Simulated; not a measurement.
## How far is this GeF2 from the hull?

The calculation used DFT PBE+D3(BJ), scalar-relativistic, plane waves, PAW. All cells share a 420 eV cutoff and Γ-centred k meshes spaced at most about 0.3 Å⁻¹ (2π included). No spin polarisation.

Formation energies are uncorrected and refer to the elements' standard structures at the same level (F₂ as a molecule).

Temperature and zero-point effects are left out.

The competitors are the elements and 5 reference phases of this chemical system (from databases or known types: Ge3F8, Ge5F12, Ge7F16, GeF2, GeF4), relaxed at the same level; other known phases may be missing.

The candidate was reached from: sheets of the AgF2 type as a bilayer. Only a and b repeat, and vacuum parts the sheet from its images along c.

```cif
data_structure
_symmetry_space_group_name_H-M 'P 1'
_symmetry_Int_Tables_number 1
_cell_length_a 4.0354
_cell_length_b 4.0354
_cell_length_c 43.4237
_cell_angle_alpha 90.000
_cell_angle_beta 90.000
_cell_angle_gamma 116.878
_cell_volume 630.74
loop_
_atom_site_label
_atom_site_type_symbol
_atom_site_fract_x
_atom_site_fract_y
_atom_site_fract_z
_atom_site_occupancy
Ge1 Ge 0.93919 0.65510 0.23584 1
Ge2 Ge 0.32176 0.27253 0.31685 1
F1 F 0.11013 0.10946 0.25662 1
F2 F 0.39663 0.81369 0.21664 1
F3 F 0.48035 0.72996 0.33605 1
F4 F 0.77613 0.44346 0.29607 1
```

Task: Where does it stand against these competitors?

Result: Not the lowest form: another structure of the same formula lies lower. Its formation energy is -1.963 eV/atom. The lowest competing phase at this composition is this:

```
phase          space group  source  share of atoms  ΔE_f (eV/atom)
 GeF2  P2_12_12_1 (No. 19)     COD          1.0000          -2.104
```

The candidate lies 141 meV/atom above this phase. The rivals are bulk phases, so the margin includes the cost of making a free sheet. Whether it is a true minimum wasn't tested by phonons.
